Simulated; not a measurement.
TlF in the CsCl structure was relaxed with 5 functionals, cell and atoms free, the symmetry of the start kept (meshes: PBE 10×10×10, r2SCAN 6×6×6, PBEsol 6×6×6, LDA 6×6×6, HSE06 6×6×6). Note: simulated data, non-magnetic, for a generated structure that need not be the stable one.

The PBEsol result:
```yaml
crystal:
  lattice:
    - [3.32973, 0.00000, 0.00000]
    - [0.00000, 3.32973, 0.00000]
    - [0.00000, 0.00000, 3.32973]
  atoms:
    - { symbol: Tl, position: [0.00000, 0.00000, 0.00000] }
    - { symbol: F, position: [0.50000, 0.50000, 0.50000] }
```

Space group Pm-3m (No. 221), cubic; a = 3.330 Å in the conventional setting, 18.46 Å³ an atom. Around Tl lie 8 F at 2.88 Å; around F lie 8 Tl at 2.88 Å.

(1) Order the functionals by the relaxed volume, smallest first.
A. PBE
B. PBEsol
C. r2SCAN
D. HSE06
E. LDA

(2) What lattice does PBE give?

(3) How does the cell change with LDA?

(4) Held at the r2SCAN cell, what mean stress do LDA and PBE find, and does its sign point to their own minimum?

Answers

(1) E (17.34 Å³/atom), B (18.46 Å³/atom), C (18.97 Å³/atom), D (19.80 Å³/atom), A (20.18 Å³/atom).

(2) a = 3.430 Å; the volume differs by +9.3 % from PBEsol's. Tl is surrounded by 8 F at 2.97 Å; F is surrounded by 8 Tl at 2.97 Å.

(3) a = 3.261 Å; the volume differs by -6.1 % from PBEsol's. Tl is surrounded by 8 F at 2.82 Å; F is surrounded by 8 Tl at 2.82 Å.

(4) Yes. LDA -4.38 GPa, and its relaxed volume is -8.6 % from r2SCAN's; PBE +2.62 GPa, and its relaxed volume is +6.4 % from r2SCAN's. Compression counts positive, so a positive stress asks for a larger cell.

Wall-clock times with 2 atoms in the input: PBE band structure, 2.7 s; LDA single point, 4.4 s; LDA relaxation, 8.6 s; PBEsol relaxation, 12 s; r2SCAN relaxation, 13 s; PBE relaxation, 46 s; HSE06 relaxation, 5 min. They ran on 2 threads of Intel Xeon at 2.5 GHz (Skylake/Cascade Lake). This isn't a like-for-like benchmark. The hosts were shared, so the times are rough. The program was a development build.
